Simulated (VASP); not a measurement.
Crystal: Nb2SiO2.

```xyz
5
Lattice="2.4267 -2.4272 0.0000 2.4267 2.4272 0.0000 -2.2226 0.0000 5.6757" Properties=species:S:1:pos:R:3 pbc="T T T"
Nb    0.0938    0.0000    3.8427
Nb    2.5370    0.0000    1.8330
Si    0.0000    0.0000    0.0000
O     1.3154   -1.2145    2.8378
O     1.3154    1.2145    2.8378
```

The cell was built by a generator and needn't be a form met in nature.

```yaml
Program: VASP 6.6.1
Task: relaxation of cell and atoms
Functional: PBE
Potentials_or_basis: VASP PAW PBE potentials, release 64 (Nb_sv, Si, O)
Cutoff: 520 eV
k_mesh: 4 × 4 × 3
Occupations: gaussian, width 0.15 eV
Spin: no spin polarisation
```

At the start: pressure 17.7 GPa; volume 13.37 Å³/atom.

Where does the relaxation end?

Over 12 steps the energy falls by 427.3 meV/atom and the volume is 12.80 Å³/atom (-4.3 %); space group I4/mmm (No. 139, to 0.05 Å).

Step by step:
```csv
step,energy change (eV),largest force (eV/Å),pressure (GPa),volume (Å³)
1,0.0000,5.9104,17.70,66.86
2,0.0078,0.8959,-30.34,82.10
3,-1.0553,1.8801,-13.32,73.63
4,-2.0442,0.5812,-6.25,66.50
5,-2.0867,0.6144,-3.47,65.05
6,-2.0873,0.4349,-3.56,65.24
7,-2.0965,0.9162,3.87,63.10
8,-2.1146,0.4099,0.47,64.03
9,-2.1303,0.1193,0.41,63.83
10,-2.1322,0.0963,0.44,63.76
11,-2.1325,0.1206,0.49,63.73
12,-2.1363,0.0578,-0.39,64.02
```

Final structure:
```
Nb Si O
1.0
     2.43492   -2.43113   -0.04169
     2.43492    2.43113   -0.04169
    -2.32180    0.00000    5.44686
Nb Si O
2 1 2
Cartesian
  0.0761 0.0000 3.9630
  2.4719 0.0000 1.4005
  0.0000 0.0000 0.0000
  1.2740 -1.2155 2.6817
  1.2740 1.2155 2.6817
```

Caveat: the k mesh is coarse (spacing up to 0.47 Å⁻¹), so the values aren't converged.

The PBE cell relaxation behind this (5 atoms in its input) took 4.2 min on one MPI rank of Intel Xeon Platinum 8259CL (Skylake/Cascade Lake). Command: `mpirun -np 1 vasp_std > vasp.out`. The host was shared, so the time is rough.
